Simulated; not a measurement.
# Ni, bcc: geometry optimisation

Computed with an electronic-structure code, DFT, revPBE, plane waves (420 eV) with PAW, scalar-relativistic. The PAW files were generated under PBE, with cores re-solved for the functional.

k-point mesh 16×16×16, Fermi-Dirac smearing 0.05 eV, starting moments 0.80 μB. Cell and atoms relax.

Starting structure:

```xyz
1
Lattice="-1.3985 1.3985 1.3985 1.3985 -1.3985 1.3985 1.3985 1.3985 -1.3985" Properties=species:S:1:pos:R:3 pbc="T T T"
Ni    0.0000    0.0000    0.0000
```

Question: The pressure at the start is 4.8 GPa. By how much does the volume change?

Answer: From 10.94 to 11.22 Å³ per atom, 2.5 %. The final cell has a = 2.820 Å.

Question: How much energy does the relaxation gain?

Answer: 4.0 meV per atom.

Question: Which magnetic state does it end in?

Answer: ferromagnetic, net 0.56 μB per atom; moments 0.60 μB.

Run time: the revPBE relaxation behind this took 11 s on 2 threads (processor not recorded). The program was a development build.
